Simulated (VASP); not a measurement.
# CuO (F-43m) in VASP: settings compared, part 3 of 3

VASP 6.6.1.

## 5. Density of states, PBE

Contents of POSCAR:

```
CuO
1.0
    0.0000000000      2.3272527300      2.3272527300
    2.3272527300      0.0000000000      2.3272527300
    2.3272527300      2.3272527300      0.0000000000
Cu O
1 1
Direct
    0.0000000000      0.0000000000      0.0000000000
    0.2500000000      0.2500000000      0.2500000000
```

Contents of INCAR.step1:

```
PREC = Accurate
ENCUT = 520
EDIFF = 1E-6
ISMEAR = 0
SIGMA = 0.02
LREAL = False
LASPH = True
NELM = 60
ALGO = Fast
ISIF = 2
LWAVE = False
LCHARG = True
LMAXMIX = 4
GGA = PE
```

Contents of KPOINTS.step1:

```
Automatic mesh
0
Gamma
  10 10 10
```

Contents of INCAR.step2:

```
PREC = Accurate
ENCUT = 520
EDIFF = 1E-6
ISMEAR = -5
SIGMA = 0.02
LREAL = False
LASPH = True
NELM = 60
ALGO = Fast
ISIF = 2
LWAVE = False
LCHARG = False
LMAXMIX = 4
GGA = PE
LORBIT = 11
NEDOS = 1001
ICHARG = 11
```

Contents of KPOINTS.step2:

```
Automatic mesh
0
Gamma
  15 15 15
```

On the command line:

```sh
cat potpaw_PBE.64/Cu/POTCAR potpaw_PBE.64/O/POTCAR > POTCAR
cp INCAR.step1 INCAR
cp KPOINTS.step1 KPOINTS
mpirun -np 1 vasp_std > vasp.out
cp INCAR.step2 INCAR
cp KPOINTS.step2 KPOINTS
mpirun -np 1 vasp_std > vasp.out
```

Run time: 36 s. Hardware: 1 thread of Intel Xeon Platinum 8259CL at 2.50GHz (Skylake/Cascade Lake), shared host; peak memory 0.16 GiB.

The run converged. Its results:

```
Valence electrons inside the program's atomic spheres : Cu 9.77; O 4.90
```

Levels at points of the mesh, in eV from the Fermi level:
```
           k point  band 5  band 6  band 7  band 8  band 9  band 10  band 11  band 12
(0.00, 0.00, 0.00)   -1.81   -1.81    0.73    0.73    0.73     0.91    13.87    13.87
```

States per cell in windows of 1 eV (zero at the Fermi level; states under -8 eV left out):
| from (eV) | total | Cu1_d | O2_p | Cu1_s | Cu1_p | O2_s | O2_d |
| --- | --- | --- | --- | --- | --- | --- | --- |
| -8.0 | 0.00 | 0.00 | 0.00 | 0.00 | 0.00 | 0.00 | 0.00 |
| -7.0 | 0.00 | 0.00 | 0.00 | 0.00 | 0.00 | 0.00 | 0.00 |
| -6.0 | 1.24 | 0.17 | 0.51 | 0.12 | 0.03 | 0.00 | 0.00 |
| -5.0 | 3.58 | 1.10 | 1.50 | 0.11 | 0.09 | 0.00 | 0.00 |
| -4.0 | 1.23 | 0.36 | 0.57 | 0.00 | 0.06 | 0.00 | 0.00 |
| -3.0 | 0.52 | 0.46 | 0.01 | 0.00 | 0.01 | 0.00 | 0.00 |
| -2.0 | 5.75 | 5.29 | 0.13 | 0.02 | 0.02 | 0.02 | 0.00 |
| -1.0 | 3.17 | 2.13 | 0.64 | 0.03 | 0.08 | 0.02 | 0.00 |
| 0.0 | 1.02 | 0.58 | 0.32 | 0.00 | 0.02 | 0.00 | 0.00 |
| 1.0 | 0.03 | 0.00 | 0.01 | 0.01 | 0.00 | 0.00 | 0.00 |
| 2.0 | 0.09 | 0.00 | 0.02 | 0.02 | 0.00 | 0.01 | 0.00 |
| 3.0 | 0.17 | 0.00 | 0.04 | 0.03 | 0.01 | 0.02 | 0.00 |
| 4.0 | 0.28 | 0.00 | 0.06 | 0.05 | 0.02 | 0.02 | 0.00 |
| 5.0 | 0.48 | 0.02 | 0.08 | 0.07 | 0.04 | 0.03 | 0.00 |
| 6.0 | 0.61 | 0.04 | 0.10 | 0.08 | 0.06 | 0.03 | 0.00 |
| 7.0 | 0.48 | 0.04 | 0.11 | 0.04 | 0.05 | 0.01 | 0.00 |

Caveat: an odd number of electrons without spin polarisation forces a metal; a magnetic or distorted state may lie lower; the run has no spin polarisation; semilocal functionals often make such compounds metallic where correlation or magnetic order opens a gap, which also shifts bond lengths; tetrahedron occupations give inexact forces and stress in metals.

## 6. Electric field gradients, PBE

Contents of INCAR:

```
SYSTEM = CuO
  PREC = Accurate
  ENCUT = 520
  EDIFF = 1E-8
  ISMEAR = 0
  SIGMA = 0.02
  LREAL = .False.
  LASPH = .True.
  NELM = 60
  ALGO = Normal
  ISIF = 2
  LWAVE = .False.
  LCHARG = .False.
  GGA = PE
  LEFG = .True.
```

Contents of KPOINTS:

```
regular mesh
0
Gamma
  10 10 10
  0 0 0
```

POSCAR is that of step 5.

Potentials or basis: VASP PAW PBE potentials, release 64 (Cu, O).

On the command line:

```sh
cat potpaw_PBE.64/Cu/POTCAR potpaw_PBE.64/O/POTCAR > POTCAR
mpirun -np 1 vasp_std > vasp.out
```

OUTCAR:

```text
SYSTEM = CuO
   PREC = Accurate
   ENCUT = 520
   EDIFF = 1E-8
   ISMEAR = 0
   LREAL = .False.
   LASPH = .True.
   NELM = 60
   ISIF = 2
   GGA = PE

 ion  position               nearest neighbor table
   1  0.000  0.000  0.000-   2 2.02   2 2.02   2 2.02   2 2.02
   2  0.250  0.250  0.250-   1 2.02   1 2.02   1 2.02   1 2.02

  LATTYP: Found a face centered cubic cell.
 ALAT       =     4.6545054600

  Lattice vectors:

 A1 = (   0.0000000000,   2.3272527300,   2.3272527300)
 A2 = (   2.3272527300,   0.0000000000,   2.3272527300)
 A3 = (   2.3272527300,   2.3272527300,   0.0000000000)

Analysis of symmetry for initial positions (statically):
=====================================================================
 Subroutine PRICEL returns:
 Original cell was already a primitive cell.

 Routine SETGRP: Setting up the symmetry group for a
 face centered cubic supercell.

 Subroutine GETGRP returns: Found 24 space group operations
[... 548 lines left out ...]
  volume of cell :       25.21
      direct lattice vectors                 reciprocal lattice vectors
     0.000000000  2.327252730  2.327252730    -0.214845596  0.214845596  0.214845596
     2.327252730  0.000000000  2.327252730     0.214845596 -0.214845596  0.214845596
     2.327252730  2.327252730  0.000000000     0.214845596  0.214845596 -0.214845596

 POSITION                                       TOTAL-FORCE (eV/Angst)
 -----------------------------------------------------------------------------------
      0.00000      0.00000      0.00000        -0.000000     -0.000000     -0.000000
      1.16363      1.16363      1.16363         0.000000      0.000000      0.000000
 -----------------------------------------------------------------------------------
    total drift:                               -0.000000     -0.000000     -0.000001

  FREE ENERGIE OF THE ION-ELECTRON SYSTEM (eV)
  ---------------------------------------------------
  free  energy   TOTEN  =        -9.4961259765 eV

  energy  without entropy=       -9.4952169214  energy(sigma->0) =       -9.49567145

 Electric field gradients (V/A^2)
---------------------------------------------------------------------
 ion       V_xx      V_yy      V_zz      V_xy      V_xz      V_yz
---------------------------------------------------------------------
   1      -0.000     0.000     0.000    -0.004    -0.004    -0.004
   2       0.000    -0.000    -0.000     0.004     0.004     0.004
---------------------------------------------------------------------

 Electric field gradients after diagonalization (V/A^2)
 (convention: |V_zz| > |V_xx| > |V_yy|)
----------------------------------------------------------------------
 ion       V_xx      V_yy      V_zz     asymmetry (V_yy - V_xx)/ V_zz
----------------------------------------------------------------------
   1       0.004     0.004    -0.008       0.000
   2      -0.004    -0.004     0.008       0.000
----------------------------------------------------------------------

           NMR quadrupolar parameters

 Cq : quadrupolar parameter    Cq=e*Q*V_zz/h
 eta: asymmetry parameters     (V_yy - V_xx)/ V_zz
 Q  : nuclear electric quadrupole moment in mb (millibarn)
----------------------------------------------------------------------
 ion       Cq(MHz)       eta       Q (mb)
----------------------------------------------------------------------
   1      -0.000       0.000       1.000
   2       0.000       0.000       1.000
----------------------------------------------------------------------
```

It took 17 s on 1 thread of Intel Xeon Platinum 8259CL at 2.50GHz (Skylake/Cascade Lake), shared host; peak memory 0.14 GiB.

Results:

* Free energy: -9.4961 eV
* Pressure: -9.2 GPa
* Band gap on the k mesh: none (metal or under the smearing width)

Levels at points of the mesh, in eV from the Fermi level:
| k point | band 6 | band 7 | band 8 | band 9 | band 10 | band 11 | band 12 |
| --- | --- | --- | --- | --- | --- | --- | --- |
| (0.00, 0.00, 0.00) | -1.81 | 0.73 | 0.73 | 0.73 | 0.91 | 13.87 | 13.87 |
| (0.50, 0.00, 0.00) | -1.72 | -1.64 | 0.01 | 0.01 | 5.84 | 7.65 | 13.53 |
| (0.50, 0.50, 0.00) | -1.62 | -1.26 | -1.00 | -1.00 | 5.80 | 9.23 | 11.38 |

Electric field gradients, principal values (V/Å²):
```
atom     Vxx     Vyy     Vzz
1 Cu   0.004   0.004  -0.008
 2 O  -0.004  -0.004   0.008
```

Caveat: an odd number of electrons without spin polarisation forces a metal; a magnetic or distorted state may lie lower; the run has no spin polarisation; semilocal functionals often make such compounds metallic where correlation or magnetic order opens a gap, which also shifts bond lengths.

## 7. For comparison

An earlier run on the cell as given: functional PBE; potentials or basis VASP PAW PBE potentials, release 64 (Cu, O); cutoff 520 eV; k mesh 10 × 10 × 10; occupations fermi-dirac, width 0.05 eV; no spin polarisation.

* Pressure: -9.1 GPa
* Band gap on the k mesh: none (metal or under the smearing width)

## 8. The runs side by side

```tsv
task	level	spin	U	fixed moment (μB)	k mesh	smearing	k mesh for the DOS	occupations for the DOS	gap on the mesh (eV)	pressure (GPa)	moment (μB)
single point	r2SCAN+U	collinear, random start	Cu d U = 6 eV	-	7 × 7 × 7	gaussian 0.05 eV	-	-	none	-14.5	1.00
single point	r2SCAN+U	collinear, ferromagnetic start	Cu d U = 6 eV	0	7 × 7 × 7	gaussian 0.05 eV	-	-	-	-16.1	0.00
optical spectrum	PBE	off	-	-	10 × 10 × 10	gaussian 0.02 eV	-	-	none	-9.2	-
density of states	PBE	off	-	-	10 × 10 × 10	gaussian 0.02 eV	15 × 15 × 15	tetrahedron	-	-	-
electric field gradients	PBE	off	-	-	10 × 10 × 10	gaussian 0.02 eV	-	-	none	-9.2	-
single point	PBE	off	-	-	10 × 10 × 10	fermi-dirac 0.05 eV	-	-	none	-9.1	-
```

Alike in all rows: potentials or basis VASP PAW PBE potentials, release 64 (Cu, O); cell as given; cutoff (eV) 520.

Every run on the cell as given and a fine mesh finds a metal. The pressure there spans -16.1 GPa (r2SCAN+U) to -9.1 GPa (PBE); a positive pressure means that this level wants a larger cell, a negative one a smaller.

Caveats: an odd number of electrons without spin polarisation forces a metal (some runs); a magnetic or distorted state may lie lower (some runs); semilocal functionals often make such compounds metallic where correlation or magnetic order opens a gap, which also shifts bond lengths (some runs); the PAW data sets were made with another functional, which shifts forces and pressure a little (some runs); a cell with one magnetic atom can't hold antiferromagnetic order, which such compounds often take (some runs); the total moment is fixed, so each spin has its own Fermi level (some runs); spectra need much finer meshes, so this one isn't converged (some runs).

Total energies depend on the potentials used, so only differences within one code and one set of settings carry meaning.
